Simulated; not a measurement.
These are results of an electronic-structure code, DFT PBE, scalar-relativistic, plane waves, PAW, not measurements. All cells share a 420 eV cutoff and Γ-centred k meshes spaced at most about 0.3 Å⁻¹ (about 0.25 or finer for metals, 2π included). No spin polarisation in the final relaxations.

Temperature and zero-point effects are left out.

Two forms of CuSn₃ were relaxed alike.

A.

```
CELL_PARAMETERS angstrom
3.30696 0.00000 0.00000
0.00000 3.30696 0.00000
0.00000 0.00000 8.56728
ATOMIC_POSITIONS crystal
Cu 0.50000 0.50000 0.00000
Sn 0.00000 0.00000 0.79871
Sn 0.00000 0.00000 0.20129
Sn 0.50000 0.50000 0.50000
```

B.

```
CELL_PARAMETERS angstrom
4.45942 0.00000 0.00000
0.00000 4.45942 0.00000
0.00000 0.00000 4.81154
ATOMIC_POSITIONS crystal
Cu 0.00000 0.00000 0.50000
Sn 0.00000 0.50000 0.00000
Sn 0.50000 0.50000 0.50000
Sn 0.50000 0.00000 0.00000
```

Question: Which form is favoured at zero pressure, and by what margin per atom?

Answer: A is lower, by 122 meV/atom. A has space group P4/mmm (No. 123), 23.4 Å³/atom and no gap on its mesh; B has Cu and Sn ordered on fcc sites, space group P4/mmm (No. 123), 23.9 Å³/atom and no gap. Counting all near atoms (those within 1.25 times the shortest distance at each site; a plus sign parts nearer from farther groups; a slash parts the counts of unlike sites), A has Cu 8+4, Sn 12/4+9 and B has Cu 12, Sn 12. Even the lower one lies +0.11 eV/atom against the reference forms of the elements (uncorrected), so neither is stable at this level. In A, Cu has 8 Sn at 2.91 Å and 4 Cu at 3.31 Å; Sn on a site of symmetry 4mm is surrounded by 4 Cu at 2.91 Å and 9 Sn at 3.31–3.47 Å; around Sn on a site of symmetry 4/mmm lie 12 Sn at 3.31–3.47 Å. In B, around Cu lie 12 Sn at 3.15–3.28 Å; Sn on a site of symmetry mmm has 8 Sn at 3.15–3.28 Å and 4 Cu at 3.28 Å; Sn on a site of symmetry 4/mmm has 4 Cu at 3.15 Å and 8 Sn at 3.28 Å. Both come from invented guesses.

Cells relaxed within their symmetry can be saddle points.

Of two of the runs behind this (PBE cell relaxation; inputs of 4 atoms), the shorter needed 3.4 min of wall time and the longer 4.2 min, on one thread of Intel Xeon Platinum 8259CL (Skylake/Cascade Lake). Launch command: `dft run input.yaml --threads 1 --pin off --max-ram 2560MiB --backend cpu --events-out ev --progress --plain --runs-dir out`. The hosts were shared, so the times are rough. The program was a development build.
